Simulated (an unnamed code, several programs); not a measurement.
MgZnO2 as one 4-atom ordering (P4/mmm) on the rocksalt lattice, relaxed with PBE in the unnamed code (plane waves, PAW): the symmetry is P4/mmm (No. 123, tetragonal); a = 3.039 Å, c = 4.288 Å in the conventional setting, 9.90 Å³ an atom. Around Mg lie 6 O at 2.14–2.15 Å; around O lie 2 Mg at 2.14 Å and 4 Zn at 2.15 Å; around Zn lie 6 O at 2.14–2.15 Å; around O lie 2 Zn at 2.14 Å and 4 Mg at 2.15 Å. The cell was then scaled with its shape and fractional coordinates held, which makes it stiffer than a relaxed compression. Values at 0 K without nuclear motion; spin polarisation is off, and the phase may be a hypothetical one.

```csv
V (Å³/atom),E (meV/atom)
9.310,19.52
9.607,4.63
9.904,0.00
10.498,15.78
```

(1) Pass a cubic E = c₀ + c₁u + c₂u² + c₃u³, with u = V − 9.830 Å³, through these points.

(2) Where is the minimum, and what bulk modulus follows?

(3) Predict the energy and the pressure at the withheld volume, 10.201 Å³.

Answers

(1) c₀ = 0.27, c₁ = -7.480, c₂ = 52.050, c₃ = -9.1292 (meV and Å³).

(2) dE/du = 0 at u = +0.073, so V₀ = 9.90 Å³. B = V₀ d²E/dV² = 9.90 × (2c₂ + 6c₃u) = 9.90 × 100.086 = 991 meV/Å³, and 1 meV/Å³ is 0.16022 GPa: 159 GPa. A third-order Birch-Murnaghan fit to all five points gives 9.90 Å³ and 157 GPa.

(3) With u = +0.371: E ≈ 4.19 meV and P = −dE/dV ≈ -4.39 GPa. The run gives 4.13 meV and, from its stress, -4.36 GPa.

Cost: 5 of the runs behind this (PBE single point; inputs of 4 atoms) needed 1.4 to 1.6 s of wall time each (median 1.6 s), on 2 threads of Arm Neoverse V1. Launch command: `dft run input.yaml --threads 2 --pin off --max-ram 2764MiB --backend cpu --events-out ev --progress --plain --runs-dir out`. The hosts were shared, and the unnamed code was a development build.
